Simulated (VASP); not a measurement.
## ZnCu: interstitial C from one void to a neighbouring one

Wanted: the minimum-energy path in ZnCu for this move: interstitial C from one void to a neighbouring one. The start is a cell from a database of measured crystal structures.

Main program and level: VASP 6.6.1; PBEsol; plane waves and PAW (Zn, Cu), in the first sound run; inputs show where later runs differ.

## Step 1: The host crystal

The structure is cubic, space group Pm-3m (No. 221). The conventional cell has a = 2.945 Å, b = 2.945 Å, c = 2.945 Å, α = 90.00°, β = 90.00°, γ = 90.00°. Nearest to Zn lie 8 Cu at 2.55 Å. Nearest to Cu lie 8 Zn at 2.55 Å. Farther neighbours are not listed.

Structure file:

```xyz
2
Lattice="2.9450 0.0000 0.0000 0.0000 2.9450 0.0000 0.0000 0.0000 2.9450" Properties=species:S:1:pos:R:3 pbc="T T T"
Zn    1.4725    1.4725    1.4725
Cu    0.0000    0.0000    0.0000
```

## Step 2: Relax the host

Cell and atoms are relaxed first, so that later runs start from this functional's own cell.

INCAR reads:

```
SYSTEM = ZnCu
PREC = Accurate
ENCUT = 400
EDIFF = 1E-06
NELM = 120
ISMEAR = 1
SIGMA = 0.15
LREAL = .FALSE.
ALGO = Normal
GGA = PS
NBANDS = 17
LASPH = .TRUE.
LORBIT = 11
LWAVE = .FALSE.
LCHARG = .FALSE.
KPAR = 6
IBRION = 2
NSW = 40
ISIF = 3
EDIFFG = -0.02
POTIM = 0.4
```

POSCAR reads:

```
ZnCu
1.0
    2.9450000000      0.0000000000      0.0000000000
    0.0000000000      2.9450000000      0.0000000000
    0.0000000000      0.0000000000      2.9450000000
Zn Cu
1 1
Direct
    0.5000000000      0.5000000000      0.5000000000
    0.0000000000      0.0000000000      0.0000000000
```

KPOINTS reads:

```
Automatic mesh
0
Gamma
11 11 11
0 0 0
```

PAW data sets: Zn and Cu (PBE family, release 64).

Started as:

```console
> mpirun -np 6 vasp_std
```

Log:

```text
[banner, memory and clock lines left out]
running    6 mpi-ranks, on    1 nodes
 distrk:  each k-point on    1 cores,    6 groups
 distr:  one band on    1 cores,    1 groups

 POSCAR found type information on POSCAR ZnCu
 POSCAR found :  2 types and       2 ions
|                                                                             |
|           W    W    AA    RRRRR   N    N  II  N    N   GGGG   !!!           |
|           W    W   A  A   R    R  NN   N  II  NN   N  G    G  !!!           |
|           W    W  A    A  R    R  N N  N  II  N N  N  G       !!!           |
|           W WW W  AAAAAA  RRRRR   N  N N  II  N  N N  G  GGG   !            |
|           WW  WW  A    A  R   R   N   NN  II  N   NN  G    G                |
|           W    W  A    A  R    R  N    N  II  N    N   GGGG   !!!           |
|                                                                             |
|     For optimal performance we recommend to set                             |
|       NCORE = 2 up to number-of-cores-per-socket                            |
|     NCORE specifies how many cores store one orbital (NPAR=cpu/NCORE).      |
|     This setting can greatly improve the performance of VASP for DFT.       |
|     The default, NCORE=1 might be grossly inefficient on modern             |
|     multi-core architectures or massively parallel machines. Do your        |
|     Unfortunately you need to use the default for GW and RPA                |
|     calculations (for HF NCORE is supported but not extensively tested      |
|     yet).                                                                   |
|                                                                             |

|                                                                             |
|               ----> ADVICE to this user running VASP <----                  |
|                                                                             |
|     You enforced a specific xc type in the INCAR file but a different       |
|     [... a line on the potential file left out ...]
|     I HOPE YOU KNOW WHAT YOU ARE DOING!                                     |
|                                                                             |

 LDA part: xc-table for (Slater+PW92), standard interpolation
 POSCAR, INCAR and KPOINTS ok, starting setup
 FFT: planning ... GRIDC
 FFT: planning ... GRID_SOFT
 FFT: planning ... GRID
 WAVECAR not read
 entering main loop
       N       E                     dE             d eps       ncg     rms          rms(c)
DAV:   1     0.101648842251E+03    0.10165E+03   -0.97294E+03  2008   0.188E+03
DAV:   2    -0.407834050363E+01   -0.10573E+03   -0.10160E+03  1906   0.280E+02
DAV:   3    -0.737586196818E+01   -0.32975E+01   -0.32835E+01  2176   0.652E+01
DAV:   4    -0.740146108545E+01   -0.25599E-01   -0.25593E-01  2278   0.527E+00
DAV:   5    -0.740181888694E+01   -0.35780E-03   -0.35779E-03  2317   0.631E-01    0.103E+01
DAV:   6    -0.723698440082E+01    0.16483E+00   -0.18695E+01  1998   0.105E+02    0.667E+00
DAV:   7    -0.609836219551E+01    0.11386E+01   -0.39673E+00  2049   0.110E+02    0.219E+00
DAV:   8    -0.609846038098E+01   -0.98185E-04   -0.18982E-01  2544   0.604E+00    0.124E+00
DAV:   9    -0.608867519538E+01    0.97852E-02   -0.12907E-02  2268   0.251E+00    0.708E-02
DAV:  10    -0.608864487791E+01    0.30317E-04   -0.76739E-04  2976   0.599E-01    0.501E-02
DAV:  11    -0.608863455967E+01    0.10318E-04   -0.97150E-05  2328   0.297E-01    0.114E-02
DAV:  12    -0.608863398807E+01    0.57159E-06   -0.66055E-06  2305   0.539E-02
   1 F= -.60886340E+01 E0= -.60884990E+01  d E =-.608863E+01
 curvature:   0.00 expect dE= 0.000E+00 dE for cont linesearch  0.000E+00
 trial: gam= 0.00000 g(F)=  0.000E+00 g(S)=  0.370E-01 ort = 0.000E+00 (trialstep = 0.100E+01)
 search vector abs. value=  0.370E-01
 bond charge predicted
       N       E                     dE             d eps       ncg     rms          rms(c)
DAV:   1    -0.705497414959E+01   -0.96634E+00   -0.10593E+01  1950   0.715E+01    0.785E+00
DAV:   2    -0.652473788423E+01    0.53024E+00   -0.74375E+00  1968   0.689E+01    0.384E+00
DAV:   3    -0.614520723964E+01    0.37953E+00   -0.17135E+00  1957   0.494E+01    0.168E+00
DAV:   4    -0.611533645346E+01    0.29871E-01   -0.82711E-02  2792   0.675E+00    0.754E-01
DAV:   5    -0.610400913262E+01    0.11327E-01   -0.44306E-03  3090   0.135E+00    0.644E-02
DAV:   6    -0.610403140535E+01   -0.22273E-04   -0.49292E-04  2692   0.382E-01    0.384E-02
DAV:   7    -0.610402620499E+01    0.52004E-05   -0.44949E-05  2827   0.203E-01    0.617E-03
DAV:   8    -0.610402632330E+01   -0.11830E-06   -0.18285E-06  1294   0.463E-02
   2 F= -.61040263E+01 E0= -.61039971E+01  d E =-.153923E-01
 trial-energy change:   -0.015392  1 .order   -0.014692   -0.037013    0.007630
 step:   0.8416(harm=  0.8291)  dis= 0.00000  next Energy=    -6.104628 (dE=-0.160E-01)
 bond charge predicted
       N       E                     dE             d eps       ncg     rms          rms(c)
DAV:   1    -0.612748407012E+01   -0.23458E-01   -0.27343E-01  1952   0.120E+01    0.117E+00
DAV:   2    -0.611264892025E+01    0.14835E-01   -0.15038E-01  1966   0.969E+00    0.539E-01
DAV:   3    -0.610600088419E+01    0.66480E-02   -0.39035E-02  1954   0.585E+00    0.316E-01
DAV:   4    -0.610491065790E+01    0.10902E-02   -0.21232E-03  2668   0.133E+00    0.123E-01
DAV:   5    -0.610460578004E+01    0.30488E-03   -0.19929E-04  3013   0.232E-01    0.811E-03
DAV:   6    -0.610460646360E+01   -0.68357E-06   -0.11745E-05  2633   0.614E-02    0.375E-03
DAV:   7    -0.610460750062E+01   -0.10370E-05   -0.17394E-07  1031   0.128E-02    0.494E-04
DAV:   8    -0.610460755886E+01   -0.58238E-07   -0.20558E-07   972   0.874E-03
   3 F= -.61046076E+01 E0= -.61045668E+01  d E =-.159736E-01
 curvature:  -0.41 expect dE=-0.968E-07 dE for cont linesearch -0.968E-07
 trial: gam=-0.00251 g(F)=  0.183E-64 g(S)=  0.235E-06 ort = 0.932E-04 (trialstep = 0.968E+00)
 search vector abs. value=  0.101E-09
 reached required accuracy - stopping structural energy minimisation
```

Elapsed: 5 s, on 6 MPI ranks of Intel Xeon 6975P-C (Granite Rapids), shared host; peak memory 0.86 GiB; 26 s of CPU time.

The logs omit lines about the potential files and the build; timing stands in the text.

OUTCAR, selected parts (step 2):

```text
ion  position               nearest neighbor table
   1  0.500  0.500  0.500-   2 2.55   2 2.55   2 2.55   2 2.55   2 2.55   2 2.55   2 2.55   2 2.55

  LATTYP: Found a simple cubic cell.
 ALAT       =     2.9450000000

 Subroutine GETGRP returns: Found 48 space group operations
 (whereof 48 operations were pure point group operations)

The static configuration has the point symmetry O_h .

 Found     56 irreducible k-points:

   k-points           NKPTS =     56   k-points in BZ     NKDIM =     56   number of bands    NBANDS=     17

   dimension x,y,z NGX =    20 NGY =   20 NGZ =   20
   dimension x,y,z NGXF=    40 NGYF=   40 NGZF=   40

   ENCUT  =  400.0 eV  29.40 Ry    5.42 a.u.   4.80  4.80  4.80*2*pi/ulx,y,z

   NELECT =      23.0000    total number of electrons

 k-points in reciprocal lattice and weights: Automatic mesh
   0.00000000  0.00000000  0.00000000       0.001
   0.09090909  0.00000000  0.00000000       0.005
   0.18181818  0.00000000  0.00000000       0.005
   0.27272727  0.00000000  0.00000000       0.005
   0.36363636  0.00000000  0.00000000       0.005
   0.45454545  0.00000000  0.00000000       0.005
   0.09090909  0.09090909  0.00000000       0.009
   0.18181818  0.09090909  0.00000000       0.018
   0.27272727  0.09090909  0.00000000       0.018
[...]
0.45454545  0.45454545  0.36363636       0.018
   0.45454545  0.45454545  0.45454545       0.006

 average (electrostatic) potential at core
       1 -33.7536       2 -65.7641

 E-fermi :   5.6526

 k-point     1 :       0.0000    0.0000    0.0000
  band No.  band energies     occupation
    ...
      7       2.0589      2.00000
      8       2.0589      2.00000
      9       2.9435      2.00000
     10       2.9435      2.00000
     11       2.9435      2.00000
     12      12.0748      0.00000
     13      12.0748      0.00000
     14      12.0748      0.00000
     15      17.2557      0.00000
     16      17.2557      0.00000
    ...

 k-point     2 :       0.0909    0.0000    0.0000
  band No.  band energies     occupation
    ...
      7       2.0479      2.00000
      8       2.0730      2.00000
      9       2.8893      2.00000
     10       2.8893      2.00000
     11       2.9368      2.00000
     12      10.7418      0.00000
     13      12.3118      0.00000
     14      12.3118      0.00000
     15      17.3353      0.00000
     16      17.9258      0.00000
    ...

 k-point     3 :       0.1818    0.0000    0.0000
  band No.  band energies     occupation
    ...
      7       2.0179      2.00000
      8       2.0956      2.00000
      9       2.7511      2.00000
     10       2.7511      2.00000
     11       2.9187      2.00000
     12       8.4231     -0.00000
     13      12.9964      0.00000
     14      12.9964      0.00000
     15      17.5776      0.00000
     16      18.3105      0.00000
    ...

  Total       -0.0020134     -0.0020134     -0.0020134      0.0000000     -0.0000000      0.0000000
  in kB       -0.1313444     -0.1313444     -0.1313444      0.0000000     -0.0000000      0.0000000
  external PRESSURE =      -0.1313444 kB  Pullay stress =       0.0000000 kB

  energy-cutoff  :      400.00
  volume of cell :       24.56
      direct lattice vectors                 reciprocal lattice vectors
     2.906754918  0.000000000  0.000000000     0.344026252 -0.000000000  0.000000000
     0.000000000  2.906754918  0.000000000    -0.000000000  0.344026252  0.000000000
    -0.000000000 -0.000000000  2.906754918    -0.000000000 -0.000000000  0.344026252

 POSITION                                       TOTAL-FORCE (eV/Angst)
 -----------------------------------------------------------------------------------
      1.45338      1.45338      1.45338         0.000000      0.000000      0.000000
      0.00000      0.00000      0.00000        -0.000000     -0.000000      0.000000
 -----------------------------------------------------------------------------------
    total drift:                               -0.000000      0.000000     -0.000000

  FREE ENERGIE OF THE ION-ELECTRON SYSTEM (eV)
  ---------------------------------------------------
  free  energy   TOTEN  =        -6.1046075589 eV

  energy  without entropy=       -6.1044852785  energy(sigma->0) =       -6.10456680

 reached required accuracy - stopping structural energy minimisation

 total charge
# of ion       s       p       d       tot
------------------------------------------
    1        0.592   0.561   9.739  10.891
    2        0.440   0.414   9.178  10.031
--------------------------------------------------
tot          1.031   0.974  18.916  20.922

[... 3 further parts left out ...]
```

CONTCAR:

```
ZnCu
   1.00000000000000
     2.9067549183212265    0.0000000000000000    0.0000000000000000
     0.0000000000000000    2.9067549183212265    0.0000000000000000
    -0.0000000000000000   -0.0000000000000000    2.9067549183212265
  Zn              Cu
     1     1
Direct
     0.5000000000000000    0.5000000000000000    0.5000000000000000
     0.0000000000000000    0.0000000000000000    0.0000000000000000
```

This run has no spin polarisation. Its electron count is odd, so without a moment it is a metal by construction. The PAW data sets were made with PBE, which is usual practice but a small mismatch for other functionals. The run keeps the 48 symmetry operations of its start, so it cannot find a distortion of lower symmetry.

Relaxation path:

```
step  energy less that of the first step (eV)  largest force (eV/Å)  pressure (GPa)  volume (Å³)
   1                                   0.0000                0.0000           -5.02        25.54
   2                                  -0.0154                0.0000            1.08        24.38
   3                                  -0.0160                0.0000           -0.01        24.56
```

| conventional cell, symmetrised | before | after | change |
| --- | --- | --- | --- |
| a (Å) | 2.945 | 2.907 | -1.3 % |
| b (Å) | 2.945 | 2.907 | -1.3 % |
| c (Å) | 2.945 | 2.907 | -1.3 % |
| volume (Å³/atom) | 12.77 | 12.28 | -3.8 % |

The relaxed structure:

```cif
data_structure
_symmetry_space_group_name_H-M 'P 1'
_symmetry_Int_Tables_number 1
_cell_length_a 2.9068
_cell_length_b 2.9068
_cell_length_c 2.9068
_cell_angle_alpha 90.000
_cell_angle_beta 90.000
_cell_angle_gamma 90.000
_cell_volume 24.56
loop_
_atom_site_label
_atom_site_type_symbol
_atom_site_fract_x
_atom_site_fract_y
_atom_site_fract_z
_atom_site_occupancy
Zn1 Zn 0.50000 0.50000 0.50000 1
Cu2 Cu 0.00000 0.00000 0.00000 1
```

This step gave:

| Item | Value |
| --- | --- |
| electronic cycles | 28 |
| electrons | 23 |
| free energy (TOTEN) | -6.105 eV |
| Fermi energy | 5.653 eV |
| metallic | yes |

The run ended after 3 ionic steps, 0.016 eV below its first step, once forces and stress met EDIFFG = -0.02.

[end of part 1 of 5]

[Lines on the potential files, build, host, timing and source positions are cut from VASP's logs without a mark.]

[Logs are printed without paths, hosts, clocks, repeated set-up lines and the standing remarks that a program may print on its own settings, such as how far it seeks lower states.]

[Hosts, paths, dates, database ids (printed as entryN), source tags and the programs' standing remarks are cut or masked in the printed files.]

[Runs that stopped without an error message from VASP are left out.]
